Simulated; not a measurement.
# Al, before and after

Recipe of this trial structure of Al: 4-, 5-connected net of one element (C2/m, No. 12). The dimensions are guesses.

start:

Space group C2/m (No. 12). a = 6.812 Å, b = 4.819 Å, c = 5.474 Å, α = 90.00°, β = 108.86°, γ = 90.00°
```csv
atom,site,symmetry,x,y,z
Al,2b,2/m,0.0000,0.5000,0.0000
Al,4i,m,0.6575,0.5000,0.6550
Al,4i,m,0.1637,0.5000,0.6750
```

Computed with DFT PBE, scalar-relativistic, plane waves, PAW. Cutoff 420 eV, Gaussian smearing, Γ-centred meshes. Cell and atoms relax first on a coarse mesh and then on a finer one. In between, the cell is made exact in the group found at 0.06 Å. In metals the finer mesh still leaves noise of several meV/atom or more. The steps can't lower the symmetry of their start. No spin polarisation.

end:

Space group I4/mmm (No. 139). a = 3.477 Å, b = 3.477 Å, c = 2.814 Å, α = 90.00°, β = 90.00°, γ = 90.00°
```tsv
atom	site	symmetry	x	y	z
Al	2b	4/mmm	0.0000	0.0000	0.5000
```

The symmetry goes from C2/m (No. 12) to I4/mmm (No. 139), and the primitive cell from 5 to 1 atom. The volume per atom stays near 17.0 Å³. The shortest distance goes from 2.26 Å (Al–Al) to 2.81 Å (Al–Al). The energy falls by about 0.79 eV/atom (the start's value is from the coarse mesh). The end is written in a standard setting, so origin, axes and order of atoms can differ from the start's.

```yaml
Volume_per_atom: 17.01 Å³
Density: 2.63 g/cm³
Energy_over_the_standard_state: +0.07 eV/atom
Gap_on_the_24×24×22_mesh_of_the_1-atom_cell: 0 eV (a metal)
```

Energies count from the standard state of Al at the same level. So it is a metastable form at best.

The last run used Gaussian smearing of 0.10 eV. A later test with randomly moved atoms led to a structure 74 meV/atom lower, so this end is a saddle point or a shallow minimum. In all, the 3 runs took 3.5 min on 1 thread of Arm Neoverse V2, with other jobs on the host.
